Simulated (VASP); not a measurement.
# Ir (Cmce) in VASP: a series of runs, part 2 of 2

VASP 6.6.1. Earlier steps stand in the parts before.

## (3) Single point, PBE

This run uses another cell than the first one, of 15.36 Å³/atom, 1.026 times its volume.

Input file INCAR:

```
SYSTEM = Ir
ALGO = Fast
EDIFF = 1E-6
ENCUT = 520
GGA = PE
ISIF = 2
ISMEAR = 0
LASPH = .True.
LCHARG = .False.
LREAL = .False.
LWAVE = .False.
NBANDS = 26
NELM = 100
PREC = Accurate
SIGMA = 0.1
```

Input file KPOINTS:

```
k-points
0
Gamma
  6 6 4
  0 0 0
```

Input file POSCAR:

```
Ir
1.0
    1.3479244399     -4.9313380910      0.0000000000
    1.3479244399      4.9313380910      0.0000000000
    0.0000000000      0.0000000000      4.6203937792
Ir
4
Direct
    0.1279323513      0.8720676487      1.0000134000
    0.6279323513      0.3720676487      0.4999866000
    0.8720676487      0.1279323513     -0.0000134000
    0.3720676487      0.6279323513      0.5000134000
```

Potentials or basis: VASP PAW PBE potentials, release 64 (Ir).

Launch:

```sh
$ cat potpaw_PBE.64/Ir/POTCAR > POTCAR
$ mpirun -np 1 vasp_std > vasp.out
```

OUTCAR:

```text
SYSTEM = Ir
   EDIFF = 1E-6
   ENCUT = 520
   GGA = PE
   ISIF = 2
   ISMEAR = 0
   LASPH = .True.
   LREAL = .False.
   NELM = 100
   PREC = Accurate

 ion  position               nearest neighbor table
   1  0.128  0.872  0.000-   3 2.52   2 2.67   2 2.67   2 2.67   2 2.67   3 2.76   3 2.76   4 3.34
                             4 3.34
   2  0.628  0.372  0.500-   4 2.52   1 2.67   1 2.67   1 2.67   1 2.67   4 2.76   4 2.76   3 3.34
                             3 3.34
   3  0.872  0.128  1.000-   1 2.52   4 2.67   4 2.67   4 2.67   4 2.67   1 2.76   1 2.76   2 3.34
                             2 3.34
   4  0.372  0.628  0.500-   2 2.52   3 2.67   3 2.67   3 2.67   3 2.67   2 2.76   2 2.76   1 3.34
                             1 3.34

  LATTYP: Found a base centered orthorhombic cell.
 ALAT       =     2.6958488798
 B/A-ratio  =     3.6584677487
 C/A-ratio  =     1.7138919818

  Lattice vectors:

 A1 = (   1.3479244399,  -4.9313380910,   0.0000000000)
 A2 = (   1.3479244399,   4.9313380910,   0.0000000000)
 A3 = (   0.0000000000,   0.0000000000,   4.6203937792)

Analysis of symmetry for initial positions (statically):
=====================================================================
 Subroutine PRICEL returns:
 Original cell was already a primitive cell.

 Routine SETGRP: Setting up the symmetry group for a
 base centered orthorhombic supercell.

 Subroutine GETGRP returns: Found  8 space group operations
 (whereof  4 operations were pure point group operations)
 out of a pool of  8 trial point group operations.

The static configuration has the point symmetry C_2h.
 The point group associated with its full space group is D_2h.

Analysis of symmetry for dynamics (positions and initial velocities):
=====================================================================
 Subroutine PRICEL returns:
 Original cell was already a primitive cell.

 Routine SETGRP: Setting up the symmetry group for a
 base centered orthorhombic supercell.

 Subroutine GETGRP returns: Found  8 space group operations
 (whereof  4 operations were pure point group operations)
 out of a pool of  8 trial point group operations.

The dynamic configuration has the point symmetry C_2h.
 The point group associated with its full space group is D_2h.

 Subroutine INISYM returns: Found  8 space group operations
 (whereof  4 operations are pure point group operations),
 and found     1 'primitive' translations

----------------------------------------------------------------------------------------

                                     Primitive cell

  volume of cell :      61.4242

  direct lattice vectors                    reciprocal lattice vectors
     1.347924440 -4.931338091  0.000000000     0.370940674 -0.101392359  0.000000000
     1.347924440  4.931338091  0.000000000     0.370940674  0.101392359  0.000000000
     0.000000000  0.000000000  4.620393779     0.000000000  0.000000000  0.216431769

  length of vectors
     5.112239789  5.112239789  4.620393779     0.384548298  0.384548298  0.216431769

  position of ions in fractional coordinates (direct lattice)
     0.127932351  0.872067649  0.000013400
     0.627932351  0.372067649  0.499986600
     0.872067649  0.127932351  0.999986600
     0.372067649  0.627932351  0.500013400

  ion indices of the primitive-cell ions
[... 35 lines left out ...]
  0.166667 -0.000000  0.000000      4.000000
  0.333333 -0.000000  0.000000      4.000000
  0.500000 -0.000000  0.000000      2.000000
  0.166667  0.166667  0.000000      2.000000
  0.333333  0.166667  0.000000      4.000000
[... 16 lines left out ...]
  0.333333  0.333333  0.250000      4.000000
  0.500000  0.333333  0.250000      8.000000
 [... further k-points ...]
   k-points           NKPTS =     39   k-points in BZ     NKDIM =     39   number of bands    NBANDS=     26
   number of dos      NEDOS =    301   number of ions     NIONS =      4
   total plane-waves  NPLWV =  57600
   dimension x,y,z NGX =    40 NGY =   40 NGZ =   36
   dimension x,y,z NGXF=    80 NGYF=   80 NGZF=   72
   ions per type =               4
   NGX,Y,Z   is equivalent  to a cutoff of  13.01, 13.01, 12.95 a.u.
   NGXF,Y,Z  is equivalent  to a cutoff of  26.02, 26.02, 25.91 a.u.
 SYSTEM =  Ir
   PREC   = accura    normal or accurate (medium, high low for compatibility)
   ISTART =      0    job   : 0-new  1-cont  2-samecut
   ICHARG =      2    charge: 1-file 2-atom 10-const
   ISPIN  =      1    spin polarized calculation?
   LNONCOLLINEAR =      F non collinear calculations
   LSORBIT =      F    spin-orbit coupling
   LASPH  =      T    aspherical Exc in radial PAW
   ENCUT  =  520.0 eV  38.22 Ry    6.18 a.u.   9.51  9.51  8.59*2*pi/ulx,y,z
   NELM   =    100;   NELMIN=  2; NELMDL= -5     # of ELM steps
   EDIFF  = 0.1E-05   stopping-criterion for ELM
   LREAL  =      F    real-space projection
   EDIFFG = 0.1E-04   stopping-criterion for IOM
   NSW    =      0    number of steps for IOM
   IBRION =     -1    ionic relax: 0-MD 1-quasi-New 2-CG
   NFREE  =      0    steps in history (QN), initial steepest desc. (CG)
   ISIF   =      2    stress and relaxation
   ISYM   =      2    0-nonsym 1-usesym 2-fastsym
   POTIM  = 0.5000    time-step for ionic-motion
   TEBEG  =    0.0;   TEEND  =   0.0 temperature during run
   PSTRESS=    0.0 pullay stress
   NELECT =      36.0000    total number of electrons
   NUPDOWN=      -1.0000    fix difference up-down
   EMIN   =  10.00;   EMAX   =-10.00  energy-range for DOS
   EFERMI =   0.00;   METHOD = LEGACY
   ISMEAR =     0;   SIGMA  =   0.10  broadening in eV -4-tet -1-fermi 0-gaus
   EFERMI_NEDOS =   21; number of points for ismear=-14 and -15
   IALGO  =     68    algorithm
   IMIX   =      4    mixing-type and parameters
     AMIX     =   0.40;   BMIX     =  1.00
     AMIX_MAG =   1.60;   BMIX_MAG =  1.00
  volume/ion in A,a.u.               =      15.36       103.63
  Fermi-wavevector in a.u.,A,eV,Ry     =   1.370027  2.588976 25.537793  1.876975
  Thomas-Fermi vector in A             =   2.495850
   LORBIT       =      0    0 simple, 1 ext, 2 COOP (PROOUT), +10 PAW based schemes
   GGA     = PE    functional components
   LHFCALC =     F    Hartree Fock is set to
   AEXX    =    0.0000 exact exchange contribution
   IVDW    =     0    specifies the selected vdW correction
   LEPSILON=     F    determine dielectric tensor
   LRPA    =     F    only Hartree local field effects (RPA)
 non-spin polarized calculation
 RMM-DIIS sequential band-by-band and
 Gauss-broadening in eV      SIGMA  =   0.10
  energy-cutoff  :      520.00
  volume of cell :       61.42
 maximum number of plane-waves:      1674
 NGX is ok and might be reduce to    40
   NGX = 19   NGY = 19   NGZ = 17

 number of electron      36.0000002 magnetization

 Free energy of the ion-electron system (eV)
  ---------------------------------------------------
  ext. energy  EPLUGINS =         0.00000000
  ---------------------------------------------------
  free energy    TOTEN  =       -33.92171678 eV

  energy without entropy =      -33.89724235  energy(sigma->0) =      -33.90947956

 E-fermi :   8.7718     XC(G=0): -13.4438

 val. band max:        8.7656865734   @ k =   0.5000  -0.0000   0.5000
 cond. band min:       8.7790932560   @ k =   0.3333   0.1667   0.2500
 fundamental gap:      0.0134066826
 Fermi energy:         8.7717911563

 k-point     1 :       0.0000    0.0000    0.0000
  band No.  band energies     occupation
      1      -1.1919      2.00000
      2       1.6874      2.00000
      3       1.6954      2.00000
      4       2.1343      2.00000
      5       2.5754      2.00000
      6       3.3731      2.00000
[... 685 lines left out ...]
     25      18.6468      0.00000
     26      19.6323      0.00000

 [... further k-points ...]

------------------------ aborting loop because EDIFF is reached ----------------------------------------

  FORCE on cell =-STRESS in cart. coord.  units (eV):
  Direction    XX          YY          ZZ          XY          YZ          ZX
  --------------------------------------------------------------------------------------
  -------------------------------------------------------------------------------------
  Total        0.2091088      0.0993833      0.0145850      0.0000000      0.0000000      0.0000000
  in kB        5.4543565      2.5922974      0.3804324      0.0000000      0.0000000      0.0000000
  external PRESSURE =       2.8090288 kB  Pullay stress =       0.0000000 kB

 VOLUME and BASIS-vectors are now :
 -----------------------------------------------------------------------------
  energy-cutoff  :      520.00
  volume of cell :       61.42
      direct lattice vectors                 reciprocal lattice vectors
     1.347924440 -4.931338091  0.000000000     0.370940674 -0.101392359  0.000000000
     1.347924440  4.931338091  0.000000000     0.370940674  0.101392359  0.000000000
     0.000000000  0.000000000  4.620393779     0.000000000  0.000000000  0.216431769

 POSITION                                       TOTAL-FORCE (eV/Angst)
 -----------------------------------------------------------------------------------
      1.34792      3.66958      0.00006         0.000000      0.017100     -0.000895
      1.34792     -1.26176      2.31013         0.000000      0.017100      0.000895
      1.34792     -3.66958      4.62033         0.000000     -0.017100      0.000895
      1.34792      1.26176      2.31026         0.000000     -0.017100     -0.000895
 -----------------------------------------------------------------------------------
    total drift:                               -0.000000      0.000000     -0.000000

  FREE ENERGIE OF THE ION-ELECTRON SYSTEM (eV)
  ---------------------------------------------------
  free  energy   TOTEN  =       -33.9217167764 eV

  energy  without entropy=      -33.8972423507  energy(sigma->0) =      -33.90947956
```

OSZICAR:

```text
N       E                     dE             d eps       ncg     rms          rms(c)
[... 11 lines left out ...]
RMM:  12    -0.339226770091E+02    0.14447E-02   -0.41433E-03  2111   0.453E-01    0.385E-01
RMM:  13    -0.339218149952E+02    0.86201E-03   -0.14975E-03  2121   0.299E-01    0.430E-01
RMM:  14    -0.339217492211E+02    0.65774E-04   -0.52549E-04  2165   0.137E-01    0.211E-01
RMM:  15    -0.339217258103E+02    0.23411E-04   -0.12512E-04  2271   0.717E-02    0.988E-02
RMM:  16    -0.339217195659E+02    0.62443E-05   -0.12948E-04  2184   0.673E-02    0.199E-02
RMM:  17    -0.339217177540E+02    0.18119E-05   -0.15713E-05  2255   0.349E-02    0.609E-03
RMM:  18    -0.339217166288E+02    0.11252E-05   -0.59057E-06  1930   0.145E-02    0.128E-02
RMM:  19    -0.339217167764E+02   -0.14761E-06   -0.22833E-06  1242   0.916E-03
   1 F= -.33921717E+02 E0= -.33909480E+02  d E =-.244744E-01
```

Run time: 63 s. Hardware: 1 thread of Intel Xeon 6975P-C (Granite Rapids), shared host; peak memory 0.25 GiB.

Results:

- Free energy: -33.9217 eV
- Pressure: 0.3 GPa
- Largest force: 0.017 eV/Å
- Band gap on the k mesh: none (metal or under the smearing width)

Forces on the atoms (eV/Å):
```
Ir   0.000  0.017 -0.001
Ir   0.000  0.017  0.001
Ir   0.000 -0.017  0.001
Ir   0.000 -0.017 -0.001
```

Levels at points of the mesh, in eV from the Fermi level:
```
           k point  band 15  band 16  band 17  band 18  band 19  band 20  band 21  band 22
(0.00, 0.00, 0.00)    -0.97    -0.94    -0.44    -0.38    -0.03     0.98     1.83     1.89
(0.50, 0.00, 0.00)    -1.34    -1.34    -0.55    -0.55     1.23     1.23     3.63     3.63
(0.50, 0.50, 0.00)    -1.66    -1.20    -0.46     0.39     0.96     1.56     1.69     2.03
(0.00, 0.00, 0.50)    -1.02    -1.02    -0.69    -0.69    -0.38    -0.38    -0.25    -0.25
(0.50, 0.00, 0.50)    -0.01    -0.01     1.74     1.74     1.87     1.87     3.16     3.16
(0.50, 0.50, 0.50)    -1.27    -1.27    -1.00    -1.00    -0.61    -0.61    -0.48    -0.48
```

Caveat: the k mesh is coarse (spacing up to 0.40 Å⁻¹), so the values aren't converged.

## (4) Relaxation of cell and atoms, PBE

Input file INCAR:

```
ALGO = Normal ; EDIFF = 1E-7
EDIFFG = -0.04 ; ENCUT = 600
GGA = PE ; IBRION = 2
ISIF = 3 ; ISMEAR = 0
LASPH = True ; LCHARG = False
LREAL = False ; LWAVE = False
NELM = 100 ; NSW = 90
PREC = Accurate ; SIGMA = 0.1
```

Input file KPOINTS:

```
k-points
0
Gamma
  6 6 4
```

Input file POSCAR:

```
Ir
1.0
    1.5276580251     -4.8460450948      0.0000000000
    1.5276580251      4.8460450948      0.0000000000
    0.0000000000      0.0000000000      4.0429861934
Ir
4
Direct
    0.0980000000      0.9020000000      0.9100000000
    0.5980000000      0.4020000000      0.5900000000
    0.9020000000      0.0980000000      0.0900000000
    0.4020000000      0.5980000000      0.4100000000
```

Launch:

```sh
$ cat potpaw_PBE.64/Ir/POTCAR > POTCAR
$ mpirun -np 1 vasp_std > vasp.out
```

Run time: 19 min. Hardware: 1 thread of Intel Xeon 6975P-C (Granite Rapids), shared host; peak memory 0.27 GiB.

It converged, with:

- Free energy: -33.9209 eV
- Relaxed volume: 15.36 Å³/atom
- Relaxed cell: a = 5.112 Å, b = 5.112 Å, c = 4.620 Å, α = 90.00°, β = 90.00°, γ = 149.41°
- Space group after relaxing (to 0.05 Å): Fmmm (No. 69)
- Energy gained by relaxing: 4971.5 meV/atom
- Ionic steps: 28
- Pressure after relaxing: 0.3 GPa
- Largest force after relaxing: 0.038 eV/Å

Forces in eV/Å, atoms in the order of the input:
```
Ir   0.000  0.022  0.030
Ir   0.000  0.022 -0.030
Ir   0.000 -0.022 -0.030
Ir   0.000 -0.022  0.030
```

Stress tensor (GPa, compression positive):
```
0.39 0.00 0.00
0.00 0.36 0.00
0.00 0.00 0.10
```

Step by step:
| step | energy change (eV) | largest force (eV/Å) | pressure (GPa) | volume (Å³) |
| --- | --- | --- | --- | --- |
| 1 | 0.0000 | 21.7213 | 188.71 | 59.86 |
| 2 | 11.1906 | 1.2596 | -13.44 | 373.52 |
| 3 | 5.2801 | 1.7878 | -9.24 | 267.54 |
| 4 | 3.8184 | 1.9533 | -10.72 | 234.29 |
| 5 | -5.7842 | 1.1633 | -29.70 | 128.19 |
| 6 | -13.9066 | 0.3824 | -39.35 | 89.82 |
| 7 | -17.4214 | 0.2097 | -25.63 | 73.85 |
| 8 | -17.9191 | 2.0340 | -2.07 | 66.62 |
| 9 | -17.9413 | 1.5567 | -7.98 | 67.97 |
| 10 | -17.9421 | 1.6434 | -6.90 | 67.70 |
| 11 | -18.5233 | 1.7150 | 6.11 | 62.56 |
| 12 | -18.5453 | 1.7293 | 11.52 | 61.29 |
| 13 | -18.7840 | 0.5671 | 8.50 | 61.27 |
| 14 | -18.8333 | 0.2836 | 8.05 | 61.24 |
| 15 | -18.9659 | 0.3780 | -0.70 | 62.76 |
| 16 | -18.9970 | 0.4894 | -15.92 | 66.18 |
| 17 | -19.0259 | 0.4627 | -10.11 | 64.72 |
| 18 | -19.1172 | 0.4980 | -11.20 | 64.81 |
| 19 | -19.3837 | 0.5019 | -13.66 | 65.00 |
| 20 | -19.6178 | 0.3322 | -13.46 | 65.04 |
| 21 | -19.6146 | 0.3878 | -14.46 | 65.08 |
| 22 | -19.8200 | 0.2946 | -5.11 | 62.71 |
| 23 | -19.8417 | 0.2407 | -0.61 | 61.78 |
| 24 | -19.8724 | 0.1628 | -0.63 | 61.69 |
| 25 | -19.8854 | 0.0648 | -0.41 | 61.58 |
| 26 | -19.8855 | 0.0589 | -0.39 | 61.57 |
| 27 | -19.8860 | 0.0462 | 0.01 | 61.49 |
| 28 | -19.8862 | 0.0376 | 0.28 | 61.44 |

Final structure:
```cif
data_structure
_symmetry_space_group_name_H-M 'P 1'
_symmetry_Int_Tables_number 1
_cell_length_a 5.1117
_cell_length_b 5.1117
_cell_length_c 4.6197
_cell_angle_alpha 90.000
_cell_angle_beta 90.000
_cell_angle_gamma 149.407
_cell_volume 61.44
loop_
_atom_site_label
_atom_site_type_symbol
_atom_site_fract_x
_atom_site_fract_y
_atom_site_fract_z
_atom_site_occupancy
Ir1 Ir 0.12795 0.87205 0.99954 1
Ir2 Ir 0.62795 0.37205 0.50046 1
Ir3 Ir 0.87205 0.12795 0.00046 1
Ir4 Ir 0.37205 0.62795 0.49954 1
```

Levels at points of the mesh, in eV from the Fermi level:
```tsv
k point	band 16	band 17	band 18	band 19	band 20	band 21
(0.00, 0.00, 0.00)	-0.94	-0.45	-0.37	-0.03	0.97	1.83
(0.50, 0.00, 0.00)	-1.34	-0.55	-0.55	1.23	1.23	3.62
(0.50, 0.50, 0.00)	-1.20	-0.46	0.39	0.96	1.56	1.69
(0.00, 0.00, 0.50)	-1.02	-0.70	-0.70	-0.38	-0.38	-0.25
(0.50, 0.00, 0.50)	-0.01	1.73	1.73	1.87	1.87	3.16
(0.50, 0.50, 0.50)	-1.28	-1.00	-1.00	-0.61	-0.61	-0.47
```

Caveat: the k mesh is coarse (spacing up to 0.39 Å⁻¹), so the values aren't converged; the bands computed are all filled at some k points, so no gap is given. The run has no spin-orbit coupling, so splittings on Ir are missing.

## (5) Overview

| task | cell | cutoff (eV) | gap on the mesh (eV) | pressure (GPa) | largest force (eV/Å) |
| --- | --- | --- | --- | --- | --- |
| single point | Cmce, 14.97 Å³/atom | 520 | none | 188.6 | 21.72 |
| single point | Fmmm, 15.36 Å³/atom | 520 | none | 0.3 | 0.02 |
| relaxation of cell and atoms | relaxed | 600 | - | 0.3 | 0.04 |

Alike in all rows: level PBE; potentials or basis VASP PAW PBE potentials, release 64 (Ir); no spin polarisation; k mesh 6 × 6 × 4; smearing gaussian 0.1 eV; the mesh is coarse, so values aren't converged.

Caveats: all runs use coarse meshes; the pressure on the cell as given is tens of GPa (some runs); forces of over 1 eV/Å show positions far from the minimum, so gaps and moduli don't describe the material at rest (some runs); the bands computed are all filled at some k points, so no gap is given (some runs).

Absolute energies hang on the potentials; compare differences alone.
